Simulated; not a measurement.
Relaxed sheet of AlPCl2 (a trial structure of the chair type), cell area A = 13.375 Å²:

```
Al P Cl
1.0
     3.92988    0.00000    0.00000
    -1.96494    3.40337    0.00000
     0.00000    0.00000   33.96000
Al P Cl
1 1 2
Direct
  0.33333 0.66667 0.48328
  0.66667 0.33333 0.46068
  0.33333 0.66667 0.54505
  0.66667 0.33333 0.39968
```

Computed with DFT PBE+D3(BJ), scalar-relativistic, plane waves, PAW. Settings: cutoff 420 eV, Γ-centred mesh 9×9×1 on the computed 4-atom cell, Gaussian smearing of 0.02 eV; no spin polarisation. The sheet is isolated along c (Coulomb cut-off).

Under strain along x with y held, atoms relaxed, stress positive in compression; ΔE is the free energy at this smearing, of which the stress is the derivative:

```
strain (%)  σxx (N/m)  σyy (N/m)  ΔE (meV/cell) thickness (Å)
        -2      0.999      0.334           8.16          4.950
        +2     -0.882     -0.366           7.52          4.924
```

(1) Which in-plane elastic constants follow from the stresses?

(2) Do the energies agree?

(3) The unstrained thickness between the outer atoms is 4.937 Å. How does it respond?

(4) The gap on the k mesh is 1.795 eV at −2 %, 1.888 eV unstrained and 1.861 eV at +2 %. What is its slope?

## Answers

(1) Central differences over Δε = 0.04 give C11 = 47.0 N/m from the stress along the strain and C12 = 17.5 N/m from the stress across it. The sheet is hexagonal, so C22 = C11: Poisson's ratio is C12/C11 = 0.37, Young's modulus (C11² − C12²)/C11 = 41 N/m and the shear modulus (C11 − C12)/2 = 14.8 N/m.

(2) The second difference [ΔE(−ε) + ΔE(+ε)]/(A·ε²) = (8.16 + 7.52) meV/(13.375 Å² × 0.0004) × 16.02 N/m per eV/Å² = 47.0 N/m should equal C11 = 47.0 N/m; they differ by 0.2 %, so the two routes agree. The stress in compression and in tension differ in size because of the third-order constants.

(3) d ln t/dε = (4.924 − 4.950)/(4.937 × 0.04) = -0.13: the sheet thins as it is stretched, as its bonds turn towards the plane.

(4) On the stretched side -13 meV a percent, on the compressed side 46 meV a percent. The slopes differ, though both band edges stay at the same k points of the mesh: the gap curves with strain, or bands of different character cross there.

Wall-clock times with 4 atoms in the input, where recorded: PBE+D3(BJ) cell relaxation, 33 s; PBE+D3(BJ) relaxation (3 runs), 79 s to 2.4 min each. They ran on one thread (processor not recorded). This isn't a like-for-like benchmark. The program was a development build.
